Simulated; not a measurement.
BeBr2 (3R-MoS2 type), relaxed with r2SCAN+rVV10 in a PAW code. The symmetry is R3m (No. 160, trigonal); a = 3.430 Å, c = 19.328 Å in the conventional setting, 21.89 Å³ an atom. Be has 6 Br at 2.50 Å; Br has 3 Be at 2.50 Å.

The axes x, y and z are those of this cell:
```yaml
crystal:
  lattice:
    - [1.71520, 0.99027, 6.44253]
    - [-1.71520, 0.99027, 6.44253]
    - [0.00000, -1.98054, 6.44253]
  atoms:
    - { symbol: Be, position: [0.00000, 0.00000, 0.00000] }
    - { symbol: Br, position: [0.41251, 0.41251, 0.41251] }
    - { symbol: Br, position: [0.25415, 0.25415, 0.25415] }
```

Unstrained: The PBE gap is indirect, 3.025 eV (T to L), below the direct gap of 3.380 eV at Γ. With r2SCAN the valence top lies at T and the conduction bottom at L, 3.510 eV higher; the smallest vertical gap, at L, is 4.038 eV. The HSE06 gap is indirect, 4.008 eV (T to L), below the direct gap of 4.456 eV at Γ. Meshes: PBE 8×8×8, r2SCAN 8×8×8, HSE06 6×6×6. Strains are changes of length per length. After each strain the atoms were relaxed again with r2SCAN+rVV10 within the symmetry that the strain leaves, so tilts or polar shifts that break it weren't tested; points keep the names that they have in the unstrained zone. No spin polarisation. The prototype was imposed, so other structures may be more stable.

Problem. Estimate what biaxial +4.51 % in x and y, z held does to the gap.

Solution. PBE: the gap goes from 3.025 to 2.985 eV (-0.040 eV); the edges move from T → L to T → Γ. r2SCAN: the gap goes from 3.510 to 3.655 eV (+0.145 eV); the edges move from T → L to T → Γ.

The runs are scalar-relativistic, without spin-orbit coupling.

Wall times with 3 atoms in the input: PBE single point (2 runs), 2.9 to 3 s each on 2 to 4 threads; r2SCAN single point (2 runs), 6.2 to 11 s each on 2 to 4 threads; HSE06 single point, 3.3 min on 2 threads. They ran on Intel Xeon Platinum 8259CL (Skylake/Cascade Lake), where recorded. This isn't a like-for-like benchmark. Some hosts were shared with other jobs. The program was a development build.
